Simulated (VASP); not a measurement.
A run of VASP 6.6.1 is set up as follows.

INCAR

```
PREC     = Accurate       # precision mode
ENCUT    = 520            # plane-wave cutoff, eV
EDIFF    = 1E-6           # SCF threshold, eV
ISMEAR   = 0              # smearing method
SIGMA    = 0.01           # smearing width, eV
LREAL    = False          # projectors in reciprocal space
LASPH    = True           # aspherical terms in the spheres
NELM     = 60             # most SCF steps
ALGO     = Fast           # electronic algorithm
ISIF     = 2              # what is computed and relaxed
LWAVE    = False          # write WAVECAR
LCHARG   = False          # write CHGCAR
GGA      = PE             # functional
NBANDS   = 16             # bands
```

KPOINTS

```
regular mesh
0
Gamma
  1 1 1
```

The input POSCAR:

```
ZrO
1.0
    9.0000000000      0.0000000000      0.0000000000
    0.0000000000      9.0000000000      0.0000000000
    0.0000000000      0.0000000000     11.0000000000
O Zr
1 1
Direct
    0.5087910000      0.5014860000      0.4218240000
    0.5009760000      0.5051750000      0.5807230000
```

Potentials or basis: VASP PAW PBE potentials, release 64 (O, Zr_sv).

Command:

```bash
$ cat potpaw_PBE.64/O/POTCAR potpaw_PBE.64/Zr_sv/POTCAR > POTCAR
$ mpirun -np 1 vasp_gam > vasp.out
```

(1) What does it give for the largest force?

(2) Estimate the gap between the frontier levels.

## Answers

(1) 1.249 eV/Å.

(2) 0.21 eV.

Run time: the PBE single point behind this (2 atoms in its input) took 2.2 min (wall time) on one MPI rank of Intel Xeon Platinum 8375C (Ice Lake). The host was shared with other jobs, which can slow a run.
